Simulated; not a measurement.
input.yaml

```yaml
crystal:
  lattice:
    - [3.3006219988, 0.0, 0.0]
    - [0.0, 3.3006219988, 0.0]
    - [0.0, 0.0, 3.3006219988]
  atoms:
    - { symbol: Bi, position: [0.0, 0.0, 0.0] }
hamiltonian:
  xc: revpbe
  pseudopotentials:
    kind: paw
    paw:
      Bi: "pseudopotentials/Bi.paw"
basis:
  ecutwfc: 420
  fft_grid_basis: typed
kpoints:
  mp_grid: { grid: [16, 16, 16], shift: [0, 0, 0] }
magnetization:
  spin_polarized: false
scf:
  occupations: { method: fermi_dirac, width: 0.1 }
```

Output

```
Engine: dft, x86_64-unknown-linux-gnu
Pseudopotentials: kind: paw
Pseudopotential: Bi, paw, valence charge 15, recommended cutoff 420 eV (normal) 
Functional definition: revPBE
  parameter kappa = 1.245
  parameter beta = 0.06672455060314922
  exchange = pbe_x(kappa = kappa, mu = beta*pi^2/3)
  correlation = pbe_c(beta = beta)
Crystal: 1 atoms, lattice volume = 35.957 Å³
Basis set: ecut = 420 eV, 739 PW (Γ)
Bands: 12, of which v1, the nominal top of the filled ones, is band 8 counted from 1 (7 counted from 0)
Symmetry: 48 space group operations
Space group: Pm-3m (ITA 221), of the structure as read, at distance tolerance 3.3e-5 Å
k-points: 165 of 4096
Non-local potential: Bi, projectors of the file, l = 0: 2, l = 1: 2, l = 2: 2, l = 3: 2
PAW form: soft (Blöchl's): semilocal exchange-correlation on the pseudo side does not see the compensation charge
PAW frozen core: Bi, regenerated for the run's functional, and the local potential with it (the file was generated under x = pbe(κ = 0.804, μ = 0.2195149727645171), c = pbe(β = 0.06672455060314922))
PAW one-centre angular grid: Bi, 590 points (default); XC on 64 Gauss nodes
Initial density: superposition of atomic densities (neutral atoms: chi_scale 0, normalization atom), corrected by the library's trained network
Initial wavefunctions: pseudopotential atomic-orbital guess
Functional: x = revpbe(κ = 1.245, μ = 0.2195149727645171), c = pbe(β = 0.06672455060314922)
SCF iter   1: F=—  HF=-12407.597731 eV  |F-HF|=—  |Δ(HF+E_count)|=         —  Δρ=1.15e-3  dr2=3.26e-4  ethr=1.77e-3  ⟨swp⟩=5.4  Hψ=11337  notcnv=0
SCF iter   2: F=—  HF=-12407.597127 eV  |F-HF|=—  |Δ(HF+E_count)|=   6.05e-4  Δρ=4.81e-4  dr2=8.61e-5  ethr=2.18e-6  ⟨swp⟩=2.3  Hψ=4578  notcnv=0
SCF iter   3: F=—  HF=-12407.597209 eV  |F-HF|=—  |Δ(HF+E_count)|=   8.28e-5  Δρ=2.22e-4  dr2=1.61e-5  ethr=5.74e-7  ⟨swp⟩=2.0  Hψ=2218  notcnv=0
SCF iter   4: F=—  HF=-12407.597226 eV  |F-HF|=—  |Δ(HF+E_count)|=   1.65e-5  Δρ=2.67e-5  dr2=2.23e-7  ethr=1.07e-7  ⟨swp⟩=2.0  Hψ=2370  notcnv=0
iter 5 did not close the SCF: its close was put off for the readings that it lacked (scf_convergence_deferred on its scf_iter line)
SCF iter   5: F=-12407.597226 eV  HF=-12407.597226 eV  |F-HF|=4.75e-9  |Δ(HF+E_count)|=   7.34e-9  Δρ=2.16e-6  dr2=1.11e-9  ethr=1.49e-9  ⟨swp⟩=2.0  Hψ=3181  notcnv=0
SCF iter   6: F=-12407.597226 eV  HF=-12407.597226 eV  |F-HF|=3.17e-10  |Δ(HF+E_count)|=   5.75e-9  Δρ=1.21e-6  dr2=3.36e-10  ethr=7.43e-12  ⟨swp⟩=1.0  Hψ=5889  notcnv=0
SCF 1 converged in 6 iterations: F = -12407.597226 eV  dr2 = 3.36e-10
SCF converged after 6 iterations
Free energy (F): -12407.597226 eV
Harris-Foulkes:  -12407.597226 eV  (|F-HF|=3.17e-10)
Internal energy: -12407.575642 eV  (E = F + TS)
E sigma→0 (E₀):  -12407.586434 eV
Entropy (-TS):   -0.021583 eV (-21.583 meV/atom)
Fermi energy:    9.450531 eV
--- Per-component energies (eV) ---
  E_band       = -112.712941
  E_kinetic    = 301.459045
  E_local      = -1557.280874  (includes V_loc(G=0)·N_el)
  E_nonlocal   = 559.540990
  E_hartree    = 506.482692
  E_xc         = -150.947050
  E_vxc        = -143.492202  (∫ρ·V_xc dr)
  E_paw        = -10674.312723  (= ΣΔE_a)
  E_vpaw       = -285.905585  (= ΣTr[D̂ρ^β])
  E_aug_tail   = -0.000419  (compensation charges beyond the density's cutoff)
  E_ewald      = -1392.558359
  E_core_change = 0.041055  (= ΣΔE_core)
  E_smearing   = -0.021583  (= −TS)
  E_closure    = 0.000000  (closes the sum)
  Σ components = -12407.597226   (vs F -12407.597226, Δ=0.00e0)
```

The run behind this took 1.1 s (wall time) on 2 threads (processor not recorded). The program was a development build.
